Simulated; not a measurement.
All cells: G0W0@PBE, plasmon-pole screening, hard PAW set made for 700 eV; response cutoff 200 eV, empty bands to 200 eV, primitive cells on a 4×4×4 mesh, the pole fitted at a frequency of each cell's own, no spin-orbit coupling. Band edges are those of the mesh. The mesh is coarse, the sums aren't at the basis limit and many cells are compressed or hypothetical, so the values aren't those of the ambient crystals.

Which cell has the G0W0 correction to the gap between the Kohn-Sham band edges equal to 1.43 eV?
A.
```xyz
3
Lattice="0.0000 2.4366 2.4366 2.4366 0.0000 2.4366 2.4366 2.4366 0.0000" Properties=species:S:1:pos:R:3 pbc="T T T"
Sn    0.0000    0.0000    0.0000
O     1.2183    1.2183    1.2183
O     3.6549    3.6549    3.6549
```
B.
```cif
data_structure
_symmetry_space_group_name_H-M 'P 1'
_symmetry_Int_Tables_number 1
_cell_length_a 3.1537
_cell_length_b 3.1537
_cell_length_c 3.1537
_cell_angle_alpha 60.000
_cell_angle_beta 60.000
_cell_angle_gamma 60.000
_cell_volume 22.18
loop_
_atom_site_label
_atom_site_type_symbol
_atom_site_fract_x
_atom_site_fract_y
_atom_site_fract_z
_atom_site_occupancy
Ga1 Ga 0.00000 0.00000 0.00000 1
N1 N 0.25000 0.25000 0.25000 1
```
C.
```
Bi F
1.0
     0.00000    2.93000    2.93000
     2.93000    0.00000    2.93000
     2.93000    2.93000    0.00000
Bi F
1 3
Cartesian
  0.0000 0.0000 0.0000
  1.4650 1.4650 1.4650
  2.9300 2.9300 2.9300
  4.3950 4.3950 4.3950
```
D.
```
Ca S
1.0
     0.00000    2.74543    2.74543
     2.74543    0.00000    2.74543
     2.74543    2.74543    0.00000
Ca S
1 1
Direct
  0.00000 0.00000 0.00000
  0.50000 0.50000 0.50000
```

C. The others: CaS 1.64 eV, SnO2 1.36 eV, GaN 1.07 eV.

Model cells at fixed atoms, which needn't be the relaxed known crystals.
